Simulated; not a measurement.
Is this structure of Li3Cl4 stable?

Atoms and cell were relaxed at zero pressure (3.2 % in volume from the start). The relaxed cell:

```xyz
7
Lattice="0.0000 3.1563 0.0000 6.9164 -1.5782 0.0355 2.9485 0.0000 -5.8662" Properties=species:S:1:pos:R:3 pbc="T T T"
Cl    3.3611    0.0000   -3.2832
Cl    6.5039    1.5782   -2.5476
Li    0.0000    0.0000    0.0000
Cl    1.9185    1.5782   -0.1643
Cl    7.9464    0.0000   -5.6665
Li    5.7644    0.0000   -4.2929
Li    4.1006    1.5782   -1.5379
```

Space group C2/m (No. 12); conventional cell a = 13.833 Å, b = 3.156 Å, c = 6.566 Å, α = 90.00°, β = 116.39°, γ = 90.00°.

All energies were calculated with an electronic-structure code (r2SCAN; 500 eV; 5×5×3 Γ-centred mesh; fermi-dirac occupations of width 0.100 eV). Spin: none; no U, no spin-orbit coupling.

**Question.** What is its formation energy?

**Answer.** -1.631 eV an atom at 0 K against the elements' lowest computed crystals and the free molecules of gases, with no empirical correction.

**Question.** Does it lie on the convex hull?

**Answer.** Among the phases that we computed and relaxed alike, the lowest mixture with other formulas is 14 % Cl2 + 86 % LiCl (shares of atoms). The cell lies 143 meV an atom above it, so it would gain by splitting into them.

The start was: a known structure type with other elements put in, at an estimated volume. An invented cell need not be a known compound.

Caveats: an odd electron count without spin, so a state with a moment may lie lower; differences under 20 meV an atom lie within the error of meshes and cutoff; the k mesh is coarse if the cell is a metal; the relaxation keeps the start's symmetry, so a distorted cell may lie lower; a metal without spin among anions, where moments or a distortion may lower the energy.

Timing: the run behind this (7 atoms in its input) took 95 s on 2 threads of Arm Neoverse V2, with a peak memory of 0.7 GiB. Command: `dft run input.yaml --threads 2 --pin off --max-ram 3584MiB --backend cpu --events-out ev --progress --plain --runs-dir out`. The host was shared, so the time is rough. The program was a development build.
